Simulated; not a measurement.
An input:

```yaml
crystal:
  lattice:
    - [3.4832788915, 0.0, 0.0]
    - [0.0, 3.4832788915, 0.0]
    - [0.0, 0.0, 3.4832788915]
  atoms:
    - { symbol: Yb, position: [0.0, 0.0, 0.0] }
hamiltonian:
  xc: revpbe
  pseudopotentials:
    kind: paw
    paw:
      Yb: "pseudopotentials/Yb.paw"
basis:
  ecutwfc: 420
  fft_grid_basis: typed
kpoints:
  mp_grid: { grid: [15, 15, 15], shift: [0, 0, 0] }
magnetization:
  spin_polarized: false
scf:
  occupations: { method: fermi_dirac, width: 0.1 }
output:
  write_density: true
  write_potential: true
  elf: true
  volumetric_format: npy
```

and its output:

```
Engine: dft, aarch64-unknown-linux-gnu
Pseudopotentials: kind: paw
Pseudopotential: Yb, paw, valence charge 24, recommended cutoff 420 eV (normal) 
Functional definition: revPBE
  parameter kappa = 1.245
  parameter beta = 0.06672455060314922
  exchange = pbe_x(kappa = kappa, mu = beta*pi^2/3)
  correlation = pbe_c(beta = beta)
Crystal: 1 atoms, lattice volume = 42.263 Å³
Basis set: ecut = 420 eV, 799 PW (Γ)
Bands: 16, of which v1, the nominal top of the filled ones, is band 12 counted from 1 (11 counted from 0)
Symmetry: 48 space group operations
Space group: Pm-3m (ITA 221), of the structure as read, at distance tolerance 3.5e-5 Å
k-points: 120 of 3375
Non-local potential: Yb, projectors of the file, l = 0: 3, l = 1: 2, l = 2: 2, l = 3: 3
PAW form: soft (Blöchl's): semilocal exchange-correlation on the pseudo side does not see the compensation charge
PAW frozen core: Yb, regenerated for the run's functional, and the local potential with it (the file was generated under x = pbe(κ = 0.804, μ = 0.2195149727645171), c = pbe(β = 0.06672455060314922))
PAW one-centre angular grid: Yb, 590 points (default); XC on 64 Gauss nodes
Initial density: superposition of atomic densities (neutral atoms: chi_scale 0, normalization atom), corrected by the library's trained network
Initial wavefunctions: pseudopotential atomic-orbital guess
Functional: x = revpbe(κ = 1.245, μ = 0.2195149727645171), c = pbe(β = 0.06672455060314922)
SCF iter   1: F=—  HF=-13803.245078 eV  |F-HF|=—  |Δ(HF+E_count)|=         —  Δρ=1.47e-2  dr2=7.93e-2  ethr=1.77e-3  ⟨swp⟩=5.2  Hψ=9418  notcnv=0
SCF iter   2: F=—  HF=-13803.228678 eV  |F-HF|=—  |Δ(HF+E_count)|=   1.64e-2  Δρ=6.64e-3  dr2=1.71e-2  ethr=3.31e-4  ⟨swp⟩=2.0  Hψ=4228  notcnv=0
SCF iter   3: F=—  HF=-13803.225892 eV  |F-HF|=—  |Δ(HF+E_count)|=   2.79e-3  Δρ=3.55e-3  dr2=4.81e-3  ethr=7.11e-5  ⟨swp⟩=1.0  Hψ=1927  notcnv=0
SCF iter   4: F=—  HF=-13803.224979 eV  |F-HF|=—  |Δ(HF+E_count)|=   9.13e-4  Δρ=4.82e-4  dr2=9.24e-5  ethr=2.00e-5  ⟨swp⟩=1.3  Hψ=2116  notcnv=0
SCF iter   5: F=—  HF=-13803.225006 eV  |F-HF|=—  |Δ(HF+E_count)|=   2.64e-5  Δρ=2.03e-4  dr2=1.99e-5  ethr=3.85e-7  ⟨swp⟩=2.3  Hψ=3259  notcnv=0
SCF iter   6: F=—  HF=-13803.225003 eV  |F-HF|=—  |Δ(HF+E_count)|=   2.18e-6  Δρ=6.84e-5  dr2=2.09e-6  ethr=8.30e-8  ⟨swp⟩=1.2  Hψ=2003  notcnv=0
SCF iter   7: F=-13803.225003 eV  HF=-13803.225003 eV  |F-HF|=1.16e-8  |Δ(HF+E_count)|=   2.02e-7  Δρ=7.55e-6  dr2=2.64e-8  ethr=4.17e-10  ⟨swp⟩=3.5  Hψ=7544  notcnv=0
SCF 1 converged in 7 iterations: F = -13803.225003 eV  dr2 = 2.64e-8
SCF converged after 7 iterations
Free energy (F): -13803.225003 eV
Harris-Foulkes:  -13803.225003 eV  (|F-HF|=1.16e-8)
Internal energy: -13803.139390 eV  (E = F + TS)
E sigma→0 (E₀):  -13803.182197 eV
Entropy (-TS):   -0.085613 eV (-85.613 meV/atom)
Fermi energy:    8.701909 eV
--- Per-component energies (eV) ---
  E_band       = -51.055435
  E_kinetic    = 351.301488
  E_local      = -6738.300781  (includes V_loc(G=0)·N_el)
  E_nonlocal   = 554.076282
  E_hartree    = 2934.900947
  E_xc         = -161.917657
  E_vxc        = -201.042584  (∫ρ·V_xc dr)
  E_paw        = -7365.086307  (= ΣΔE_a)
  E_vpaw       = 113.125926  (= ΣTr[D̂ρ^β])
  E_aug_tail   = 0.000003  (compensation charges beyond the density's cutoff)
  E_ewald      = -3378.009852
  E_core_change = -0.103513  (= ΣΔE_core)
  E_smearing   = -0.085613  (= −TS)
  E_closure    = 0.000000  (closes the sum)
  Σ components = -13803.225003   (vs F -13803.225003, Δ=0.00e0)
--- Band table (eV; the first three rows and the last of 120) ---
  k-point 0: bands = ["-43.2036", "-15.4543", "-15.4543", "-15.4543", "4.1140", "8.1702", "8.1702", "8.1702", "8.1892", "8.1892", "8.1892", "8.2398", "9.5028", "9.5028", "14.9321", "14.9321"]
  k-point 1: bands = ["-43.2031", "-15.4688", "-15.4532", "-15.4532", "4.1881", "8.1673", "8.1715", "8.1715", "8.1830", "8.1906", "8.1906", "8.2390", "9.5303", "9.5414", "14.7351", "14.7351"]
  k-point 2: bands = ["-43.2015", "-15.5093", "-15.4498", "-15.4498", "4.4053", "8.1593", "8.1678", "8.1745", "8.1745", "8.1958", "8.1958", "8.2371", "9.6094", "9.6320", "14.2870", "14.2870"]
  k-point 119: bands = ["-43.1662", "-15.6972", "-15.6968", "-15.6968", "8.1289", "8.1542", "8.1549", "8.1549", "8.2309", "8.2309", "8.2350", "9.2565", "9.3406", "9.3406", "14.4259", "14.7558"]
```

Timing: the run behind this took 2.5 s (wall time) on 2 threads of Arm Neoverse V1. The host was shared, so the time is rough. The program was a development build.
